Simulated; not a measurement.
InH: levels along high-symmetry lines

```
CELL_PARAMETERS angstrom
0.00000 2.60727 2.60727
2.60727 0.00000 2.60727
2.60727 2.60727 0.00000
ATOMIC_POSITIONS crystal
In 0.00000 0.00000 0.00000
H 0.25000 0.25000 0.25000
```

Atom numbers follow the list: In1, H2.

The cell was built from the zincblende type and relaxed in the same program, and has space group F-43m; it needn't be a known or the stable phase.

No spin–orbit coupling, which matters for the heavy atoms here.

Computed with DFT, PBE, all-electron LAPW, scalar-relativistic.

Sampling and basis: a Γ-centred 14×14×14 k mesh, Fermi–Dirac smearing of 0.05 eV, basis error target 0.25 meV/atom, no spin polarisation.

Points in fractions of the reciprocal vectors of this cell: Γ (0, 0, 0), X (-0.5, -0.5, 0), U (-0.375, -0.375, 0.25), K (-0.375, 0, 0.375), L (0, 0, 0.5), W (-0.5, -0.25, 0.25). The path joins them by straight lines in the order Γ–X–U–K–Γ–L–W–X; legs that retrace an earlier one aren't tabulated. Energies are in eV from the Fermi level.

Question: Is there a gap?

Answer: none: bands cross the Fermi level, a metal.

Question: List the levels between -5 and 2.5 eV at the symmetry points.

Answer: 
Γ: none in this range
X: -3.20
U: -4.90, -2.99, -0.51
K: -4.90, -2.99, -0.51
L: -3.73
W: -4.60, -2.93, -0.32, 0.83

The run behind this (2 atoms in its input) needed 32 s (wall time) on one thread (processor not recorded). The program was a development build.
